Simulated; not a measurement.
Fe, hcp: geometry optimisation

Theory: DFT, r2SCAN, plane waves (500 eV) with PAW, scalar-relativistic. The PAW files were generated under PBE, with cores re-solved for the functional.

k-point mesh 14×14×8, Fermi-Dirac smearing 0.05 eV, starting moments 2.50 ×2 μB. Cell and atoms relax.

Starting structure:

```
CELL_PARAMETERS angstrom
2.55376 0.00000 0.00000
-1.27688 2.21162 0.00000
0.00000 0.00000 4.17029
ATOMIC_POSITIONS crystal
Fe 0.33333 0.66667 0.25000
Fe 0.66667 0.33333 0.75000
```

Q: What cell does the relaxation end in?

A: P6_3/mmc (spin ignored) with a = 2.539 Å, c = 4.381 Å (c/a = 1.725); 12.23 Å³ per atom against 11.78 at the start (3.9 %).

Q: How much energy does the relaxation gain?

A: 27.9 meV per atom.

Path of the relaxation (the plane waves are chosen anew near the end, which can shift the energy a little):

```tsv
step	E − E(final) (meV/atom)	V (Å³/atom)	P (GPa)	max force (eV/Å)
0	27.93	11.777	6.60	0.000
1	6.81	12.044	2.25	0.000
2	0.74	12.185	0.66	0.000
3	0.70	12.224	0.09	0.000
4	0.70	12.230	0.00	0.000
5	0.00	12.230	0.05	0.000
6	0.00	12.234	0.00	0.000
7	0.00	12.234	0.00	0.000
```

Q: Which magnetic state does it end in?

A: ferromagnetic, net 2.81 μB per atom; moments 2.91 ×2 μB.

Cost: the r2SCAN relaxation behind this (2 atoms in its input) needed 2.9 min (wall time) on one thread of Intel Xeon Platinum 8259CL (Skylake/Cascade Lake). The command was `dft run input.yaml --threads 1 --pin off --max-ram 3584MiB --backend cpu --events-out ev --progress --plain --runs-dir out`. The host was shared, so the time is rough. The program was a development build.
